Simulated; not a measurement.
Theory: DFT PBE, scalar-relativistic, plane waves, PAW. All cells share a 420 eV cutoff and Γ-centred k meshes spaced at most about 0.3 Å⁻¹ (about 0.25 or finer for metals, 2π included). No spin polarisation.

Temperature and zero-point effects are left out.

Problem. Order these relaxed structures of HfBr2F2 by energy, lowest first, with the energy over the lowest of them.
1. Space group P-3m1 (No. 164), trigonal, a = 3.779 Å, c = 8.658 Å. Around Hf lie 6 F at 2.23 Å and 6 Br at 3.16 Å; around Br lie 4 F at 2.75–2.85 Å and 3 Hf at 3.16 Å; around F lie 3 Hf at 2.23 Å, 3 F at 2.37 Å and 4 Br at 2.75–2.85 Å.
2. Space group P4/mbm (No. 127), tetragonal, a = 5.937 Å, c = 5.096 Å. Hf is surrounded by 4 F at 2.17 Å and 8 Br at 3.35 Å; Br has 2 F at 2.79 Å, 5 Br at 3.03–3.08 Å, 4 F at 3.35 Å and 4 Hf at 3.35 Å; F has 2 Hf at 2.17 Å, 2 Br at 2.79 Å, 5 F at 3.07–3.12 Å and 4 Br at 3.35 Å.

Solution. 1 (0 meV/atom), 2 (389 meV/atom). Counting Br or F atoms around Hf (for each partner element, those within 1.25 times its shortest distance or 1.15 times the sum of covalent radii, where it is the nearest in units of that sum or under 1.3; a plus sign parts groups by distance over the sum of covalent radii): cell 1 has Hf 12; cell 2 has Hf 4+8. Both come from invented guesses.

Weakly bound directions are ill-defined at this level, which has no dispersion term (P-3m1), and this can change margins and order among such cells. These runs have no spin–orbit coupling, which can matter for Hf. Cells relaxed within their symmetry can be saddle points. Some types were kept out of the candidates beforehand, so the set may lack a known form.
